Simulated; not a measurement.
**Strain and the gap of LaP (zincblende)**

LaP (zincblende), relaxed with r2SCAN. The symmetry is F-43m (No. 216, cubic); conventional cell a = 6.633 Å, 36.48 Å³ an atom. La is surrounded by 4 P at 2.87 Å; P is surrounded by 4 La at 2.87 Å.

The axes x, y and z are those of this cell:
```yaml
crystal:
  lattice:
    - [0.00000, 3.31641, 3.31641]
    - [3.31641, 0.00000, 3.31641]
    - [3.31641, 3.31641, 0.00000]
  atoms:
    - { symbol: La, position: [0.00000, 0.00000, 0.00000] }
    - { symbol: P, position: [0.25000, 0.25000, 0.25000] }
```

Unstrained: The PBE gap is direct at W: 1.528 eV. The r2SCAN gap is direct at W: 1.736 eV. HSE06 gives a direct gap of 2.107 eV at W. Meshes: PBE 6×6×6, r2SCAN 6×6×6, HSE06 4×4×4. Strains are changes of length per length, and xy shears are angles. After each strain the atoms were relaxed again with r2SCAN within the symmetry that the strain leaves, so tilts or polar shifts that break it weren't tested; points keep the names that they have in the unstrained zone. Note: simulated data, non-magnetic, for a generated structure that need not be the stable one.

Changes of the least gap in eV (an overlap counts as a negative gap):

| strain | volume change (%) | space group | PBE | r2SCAN | HSE06 | energy rise, r2SCAN (meV/atom) |
| --- | --- | --- | --- | --- | --- | --- |
| xy shear, engineering strain (angle) -4.0 % | 0.0 | Imm2 | -0.038 | -0.026 | -0.025 | 1.9 |
| uniaxial +1.0 % along x | +1.0 | I-4m2 | -0.012 | -0.011 | -0.008 | 0.6 |
| epitaxial +3.0 % in the plane normal to [111], free normal strain -4.46 % | +1.4 | R3m | -0.021 | -0.016 | -0.017 | 9.3 |
| uniaxial +4.0 % along z | +4.0 | I-4m2 | -0.049 | -0.042 | -0.037 | 9.4 |
| epitaxial -5.0 % in the xy plane, free normal strain +7.62 % | -2.9 | I-4m2 | -0.363 | -0.350 | -0.372 | 13.8 |

Xy shear, engineering strain (angle) -4.0 %. HSE06: the gap goes from 2.107 to 2.082 eV (-0.025 eV); it turns from direct (W) to indirect (X → W [(-1/2, -1/4, 1/4)]); least and direct gap lie within 0.04 eV, so its kind isn't settled. Stress change with r2SCAN, compression positive: xx -0.01, yy -0.01, zz -0.09, xy +0.42 GPa.

Uniaxial +1.0 % along x, other directions held. PBE: the gap goes from 1.528 to 1.516 eV (-0.012 eV); least and direct gap lie within 0.04 eV, so its kind isn't settled. HSE06: the gap goes from 2.107 to 2.099 eV (-0.008 eV); the edges go from W to (0.240, -1/2, -0.260). Stress change with r2SCAN, compression positive: xx -0.51, yy -0.46, zz -0.46 GPa.

Epitaxial +3.0 % in the plane normal to [111], free normal strain -4.46 %. HSE06: the gap goes from 2.107 to 2.090 eV (-0.017 eV); least and direct gap lie within 0.04 eV, so its kind isn't settled. Stress change with r2SCAN, compression positive: xx -0.89, yy -0.89, zz -0.89, xy +0.44, xz +0.44, yz +0.44 GPa.

Uniaxial +4.0 % along z, other directions held. PBE: the gap goes from 1.528 to 1.479 eV (-0.049 eV); least and direct gap lie within 0.04 eV, so its kind isn't settled. HSE06: the gap goes from 2.107 to 2.070 eV (-0.037 eV); the edges go from W to (0.286, -1/2, -0.214). Stress change with r2SCAN, compression positive: xx -1.68, yy -1.68, zz -2.08 GPa.

Epitaxial -5.0 % in the xy plane, free normal strain +7.62 %. HSE06: the gap goes from 2.107 to 1.735 eV (-0.372 eV); it turns from direct (W) to indirect (X → Γ–X (0.77)); least and direct gap lie within 0.04 eV, so its kind isn't settled. Stress change with r2SCAN, compression positive: xx +1.44, yy +1.44, zz +0.01 GPa.

The runs are scalar-relativistic, without spin-orbit coupling.

Where an edge lies off the special points, it is a point of the mesh or the k point where a search put PBE's edge or least direct gap, reused for the other functionals, whose own edges may lie a little apart.

Coordinates of k points refer to the reciprocal vectors of the primitive cell of the runs.

The meshes of the hybrids are coarse, so their gaps aren't converged to the digits shown.

Wall-clock times with 2 atoms in the input: PBE single point (6 runs), 0.89 to 1.8 s each; r2SCAN single point (6 runs), 2.1 to 4.1 s each; HSE06 single point (6 runs), 22 to 26 s each. They ran on 4 threads of Arm Neoverse V1. Launch command: `dft run input.yaml --threads 4 --pin off --max-ram 4608MiB --backend cpu --events-out ev --progress --plain --runs-dir out`. The times give a sense of scale, and aren't a controlled comparison. The hosts were shared, so the times are rough. The program was a development build.
